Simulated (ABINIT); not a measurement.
# ZrB (Pmm2) in ABINIT: single point with PBE+D2

Aim: the single point of ZrB with PBE+D2.

Program: ABINIT 10.8.3 (patched build). These are calculated values, not measurements. Logs are shortened: lines on timing, memory, paths and dates and some standing lists are left out, and cuts for length are marked. The log counts tension as positive stress, the text compression.

### 1 Starting point

It takes space group Pmm2 (No. 25, orthorhombic). The conventional cell has a = 3.306 Å, b = 3.355 Å, c = 2.943 Å, α = 90.00°, β = 90.00°, γ = 90.00°. Zr (site symmetry mm2) is surrounded by 8 B at 2.60 to 2.99 Å and 2 Zr at 2.94 Å. B (site symmetry mm2) has 8 Zr at 2.60 to 2.99 Å and 2 B at 2.94 Å as nearest neighbours.

The cell was built by a generator and needn't be a form met in nature.

### 2 Single point, PBE+D2

The input, run.abi:

```
# Pseudopotentials
pp_dirpath "./"
pseudos "Zr_ONCV_PBE-1.2.upf, B_ONCV_PBE-1.2.upf"

# Structure
acell 3.30628789 3.35484189 2.94334259 Angstrom
rprim
     1.0000000000     0.0000000000     0.0000000000
     0.0000000000     1.0000000000     0.0000000000
     0.0000000000     0.0000000000     1.0000000000
ntypat 2
znucl 40 5
natom 2
typat 1 2
xred
     0.0000000000     0.5000000000     0.1430201400
     0.5000000000     0.0000000000     0.7684669200
chkprim 0
chksymtnons 0
tolsym 1.0e-6

# Plane-wave basis
ecut 22.0

# k points
kptopt 1
ngkpt 6 6 7
nshiftk 1
shiftk 0.0 0.0 0.0

# Exchange and correlation
ixc 11
vdw_xc 5

# Bands and occupations
nband 12
occopt 3
tsmear 0.05 eV

# SCF cycle
nstep 100
tolvrs 1.0e-10

# Output
iomode 3
prtwf 0
prtden 0
prteig 0
prtebands 0
enunit 1
```

Potentials or basis: SG15 NC PBE v1.2.

On the command line:

```sh
$ abinit run.abi > log 2>&1
```

run.abo:

```text
.Version 10.8.3 of ABINIT
 Symmetries : space group Pm m 2 (# 25); Bravais oP (primitive ortho.)
================================================================================
 Values of the parameters that define the memory need of the present run
     intxc =       0    ionmov =       0      iscf =       7    lmnmax =       6
     lnmax =       6     mgfft =      30  mpssoang =       3    mqgrid =    3001
     natom =       2  nloc_mem =       1    nspden =       1   nspinor =       1
    nsppol =       1      nsym =       4    n1xccc =       0    ntypat =       2
    occopt =       3   xclevel =       2
       mpw =        1106          nfft =       21600          nkpt =          64
================================================================================
================================================================================

--------------------------------------------------------------------------------
------------- Echo of variables that govern the present computation ------------
--------------------------------------------------------------------------------
 -outvars: echo values of preprocessed input variables --------
            acell      6.2479786055E+00  6.3397323678E+00  5.5621113898E+00 Bohr
              amu      9.12240000E+01  1.08110000E+01
          chkprim           0
      chksymtnons           0
             ecut      2.20000000E+01 Hartree
           enunit           1
                       outvar_i_n : Printing only first  50 k-points.
              ixc          11
                       outvar_i_n : Printing only first  50 k-points.
         kptrlatt        6    0    0      0    6    0      0    0    7
          kptrlen      3.74878716E+01
            natom           2
            nband          12
            ngfft          30      30      24
             nkpt          64
            nstep         100
             nsym           4
           ntypat           2
                       prtocc : prtvol=0, do not print more k-points.
           occopt           3
           prtden           0
        prtebands           0
           prteig           0
            prtwf           0
          spgroup          25
           tolsym      1.00000000E-06
           tolvrs      1.00000000E-10
           tsmear      1.83746611E-03 Hartree
            typat      1  2
           vdw_xc           5
                       outvars : Printing only first  50 k-points.
           xangst      0.0000000000E+00  1.6774209450E+00  4.2095726929E-01
                       1.6531439450E+00  0.0000000000E+00  2.2618614146E+00
            xcart      0.0000000000E+00  3.1698661839E+00  7.9549394967E-01
                       3.1239893028E+00  0.0000000000E+00  4.2742986084E+00
             xred      0.0000000000E+00  5.0000000000E-01  1.4302014000E-01
                       5.0000000000E-01  0.0000000000E+00  7.6846692000E-01
            znucl       40.00000    5.00000

================================================================================

 chkinp: Checking input parameters for consistency.

================================================================================
== DATASET  1 ==================================================================

--- !DatasetInfo
iteration_state: {dtset: 1, }
dimensions: {natom: 2, nkpt: 64, mband: 12, nsppol: 1, nspinor: 1, nspden: 1, mpw: 1106, }
cutoff_energies: {ecut:  22.0, pawecutdg:  -1.0, }
electrons: {nelect:   1.50000000E+01, charge:   0.00000000E+00, occopt:   3.00000000E+00, tsmear:   1.83746611E-03, }
meta: {optdriver: 0, ionmov: 0, optcell: 0, iscf: 7, paral_kgb: 0, }
...

 Exchange-correlation functional for the present dataset will be:
  GGA: Perdew-Burke-Ernzerhof functional - ixc=11
  J.P.Perdew, K.Burke, M.Ernzerhof, PRL 77, 3865 (1996)

 Real(R)+Recip(G) space primitive vectors, cartesian coordinates (Bohr,Bohr^-1):
 R(1)=  6.2479786  0.0000000  0.0000000  G(1)=  0.1600518  0.0000000  0.0000000
 R(2)=  0.0000000  6.3397324  0.0000000  G(2)=  0.0000000  0.1577354  0.0000000
 R(3)=  0.0000000  0.0000000  5.5621114  G(3)=  0.0000000  0.0000000  0.1797878
 Unit cell volume ucvol=  2.2031808E+02 bohr^3
 Angles (23,13,12)=  9.00000000E+01  9.00000000E+01  9.00000000E+01 degrees

 getcut: wavevector=  0.0000  0.0000  0.0000  ngfft=  30  30  24
         ecut(hartree)=     22.000   => boxcut(ratio)=   2.04360

--- Pseudopotential description ------------------------------------------------
- pspini: atom type   1  psp file is ./Zr_ONCV_PBE-1.2.upf
12 -101130 2 -1 602                           pspcod,pspxc,lmax,lloc,mmax
     nproj     2     2     2

- pspini: atom type   2  psp file is ./B_ONCV_PBE-1.2.upf
12 -101130 1 -1 602                           pspcod,pspxc,lmax,lloc,mmax
     nproj     2     2     0

   3.31575899E+02                                ecore*ucvol(ha*bohr**3)
--------------------------------------------------------------------------------

================================================================================

--- !BeginCycle
iteration_state: {dtset: 1, }
solver: {iscf: 7, nstep: 100, nline: 4, wfoptalg: 0, }
tolerances: {tolvrs: 1.00E-10, }
...

     iter   Etot(hartree)      deltaE(h)  residm     vres2
 ETOT  1  -50.215253661582    -5.022E+01 7.862E-02 1.264E+02
 ETOT  2  -50.225053108519    -9.799E-03 2.856E-02 1.620E+02
 ETOT  3  -50.283559007717    -5.851E-02 6.240E-03 7.921E-01
 ETOT  4  -50.283883800630    -3.248E-04 1.198E-03 2.943E-02
 ETOT  5  -50.283895707710    -1.191E-05 3.100E-04 3.761E-04
 ETOT  6  -50.283895853465    -1.458E-07 7.495E-04 2.841E-06
 ETOT  7  -50.283895854309    -8.443E-10 1.982E-04 5.220E-08
 ETOT  8  -50.283895854330    -2.069E-11 4.087E-04 4.055E-09
 ETOT  9  -50.283895854332    -2.096E-12 9.608E-05 2.163E-10
 ETOT 10  -50.283895854332     2.345E-13 1.817E-04 3.211E-12

 At SCF step   10       vres2   =  3.21E-12 < tolvrs=  1.00E-10 =>converged.

 Cartesian components of stress tensor (hartree/bohr^3)
  sigma(1 1)=  5.92510343E-04  sigma(3 2)=  0.00000000E+00
  sigma(2 2)=  6.22367736E-04  sigma(3 1)=  0.00000000E+00
  sigma(3 3)=  5.81346554E-04  sigma(2 1)=  0.00000000E+00

--- !ResultsGS
iteration_state: {dtset: 1, }
comment   : Summary of ground state results
lattice_vectors:
- [  6.2479786,   0.0000000,   0.0000000, ]
- [  0.0000000,   6.3397324,   0.0000000, ]
- [  0.0000000,   0.0000000,   5.5621114, ]
lattice_lengths: [   6.24798,    6.33973,    5.56211, ]
lattice_angles: [ 90.000,  90.000,  90.000, ] # degrees, (23, 13, 12)
lattice_volume:   2.2031808E+02
convergence: {deltae:  2.345E-13, res2:  3.211E-12, residm:  1.817E-04, diffor: null, }
etotal    :  -5.02838959E+01
entropy   :   0.00000000E+00
fermie    :   3.30481875E-01
cartesian_stress_tensor: # hartree/bohr^3
- [  5.92510343E-04,   0.00000000E+00,   0.00000000E+00, ]
- [  0.00000000E+00,   6.22367736E-04,   0.00000000E+00, ]
- [  0.00000000E+00,   0.00000000E+00,   5.81346554E-04, ]
pressure_GPa:  -1.7616E+01
xred      :
- [  0.0000E+00,   5.0000E-01,   1.4302E-01, Zr]
- [  5.0000E-01,   0.0000E+00,   7.6847E-01,  B]
cartesian_forces: # hartree/bohr
- [ -0.00000000E+00,  -0.00000000E+00,   1.20903211E-03, ]
- [ -0.00000000E+00,  -0.00000000E+00,  -1.20903211E-03, ]
force_length_stats: {min:   1.20903211E-03, max:   1.20903211E-03, mean:   1.20903211E-03, }
...

 Integrated electronic density in atomic spheres:
 ------------------------------------------------
 Atom  Sphere_radius  Integrated_density
    1        2.00000          8.38699224
    2        2.00000          2.09470482
================================================================================

 ----iterations are completed or convergence reached----

 Mean square residual over all n,k,spin=   32.107E-08; max=  18.168E-05
 reduced coordinates (array xred) for    2 atoms
       0.000000000000      0.500000000000      0.143020140000
       0.500000000000      0.000000000000      0.768466920000
 rms dE/dt=  3.8826E-03; max dE/dt=  6.7150E-03; dE/dt below (all hartree)
    1       0.000000000000      0.000000000000     -0.006734567987
    2       0.000000000000      0.000000000000      0.006714974594

 cartesian coordinates (angstrom) at end:
    1      0.00000000000000     1.67742094500000     0.42095726928976
    2      1.65314394500000     0.00000000000000     2.26186141464212

 cartesian forces (hartree/bohr) at end:
    1     -0.00000000000000    -0.00000000000000     0.00120903211376
    2     -0.00000000000000    -0.00000000000000    -0.00120903211376
 frms,max,avg= 6.9803502E-04 1.2090321E-03   0.000E+00  0.000E+00  1.761E-06 h/b

 cartesian forces (eV/Angstrom) at end:
    1     -0.00000000000000    -0.00000000000000     0.06217093097676
    2     -0.00000000000000    -0.00000000000000    -0.06217093097676
 frms,max,avg= 3.5894404E-02 6.2170931E-02   0.000E+00  0.000E+00  9.057E-05 e/A
 length scales=  6.247978605506  6.339732367823  5.562111389820 bohr
              =  3.306287890000  3.354841890000  2.943342590000 angstroms
 Fermi (or HOMO) energy (eV) =   8.99287   Average Vxc (eV)= -11.02743
 Eigenvalues (   eV  ) for nkpt=  64  k points:
 kpt#   1, nband= 12, wtk=  0.00397, kpt=  0.0000  0.0000  0.0000 (reduced coord)
 -39.81583  -17.67287  -17.65320  -17.26109    0.24439    7.34281    7.70869   10.51733
  10.71712   12.25742   13.61261   13.62034
 prteigrs : prtvol=0 or 1, do not print more k-points.

--- !EnergyTerms
iteration_state     : {dtset: 1, }
comment             : Components of total free energy in Hartree
kinetic             :  1.55586510064124E+01
hartree             :  8.02761358710009E+00
xc                  : -6.88890708219394E+00
Ewald energy        : -4.05001096972349E+01
psp_core            :  1.50498723007360E+00
local_psp           : -3.43319522432150E+01
non_local_psp       :  6.37382548323744E+00
VdWaals_dft_d       : -2.74247335358609E-02
internal            : -5.02833164493561E+01
'-kT*entropy'       : -5.79404975676474E-04
total_energy        : -5.02838958543318E+01
total_energy_eV     : -1.36829451204491E+03
band_energy         : -5.31421792357544E+00
...

 Cartesian components of stress tensor (hartree/bohr^3)
  sigma(1 1)=  5.92510343E-04  sigma(3 2)=  0.00000000E+00
  sigma(2 2)=  6.22367736E-04  sigma(3 1)=  0.00000000E+00
  sigma(3 3)=  5.81346554E-04  sigma(2 1)=  0.00000000E+00

-Cartesian components of stress tensor (GPa)         [Pressure= -1.7616E+01 GPa]
- sigma(1 1)=  1.74322561E+01  sigma(3 2)=  0.00000000E+00
- sigma(2 2)=  1.83106910E+01  sigma(3 1)=  0.00000000E+00
- sigma(3 3)=  1.71038061E+01  sigma(2 1)=  0.00000000E+00

== END DATASET(S) ==============================================================
================================================================================

 -outvars: echo values of variables after computation  --------
            acell      6.2479786055E+00  6.3397323678E+00  5.5621113898E+00 Bohr
           etotal     -5.0283895854E+01
            fcart     -0.0000000000E+00 -0.0000000000E+00  1.2090321138E-03
                      -0.0000000000E+00 -0.0000000000E+00 -1.2090321138E-03
           strten      5.9251034289E-04  6.2236773577E-04  5.8134655361E-04
                       0.0000000000E+00  0.0000000000E+00  0.0000000000E+00
           xangst      0.0000000000E+00  1.6774209450E+00  4.2095726929E-01
                       1.6531439450E+00  0.0000000000E+00  2.2618614146E+00
             xred      0.0000000000E+00  5.0000000000E-01  1.4302014000E-01
                       5.0000000000E-01  0.0000000000E+00  7.6846692000E-01
 Calculation completed.
```

Run time: 22 s. Hardware: 1 thread of Arm Neoverse V1, shared host; peak memory 0.07 GiB.

Results:

| Quantity | Value |
| --- | --- |
| Free energy | -1368.2945 eV |
| Largest force | 0.062 eV/Å |
| Band gap on the k mesh | none (metal or under the smearing width) |
| Valence electrons inside the program's atomic spheres | Zr 8.39; B 2.09 |

Forces in eV/Å, atoms in the order of the input:
```
Zr   0.000  0.000  0.062
B    0.000  0.000 -0.062
```

Caveat: the cutoff is too short for stress, so the log's stress isn't used; pairwise dispersion overbinds metals, which lowers pressure and volume.
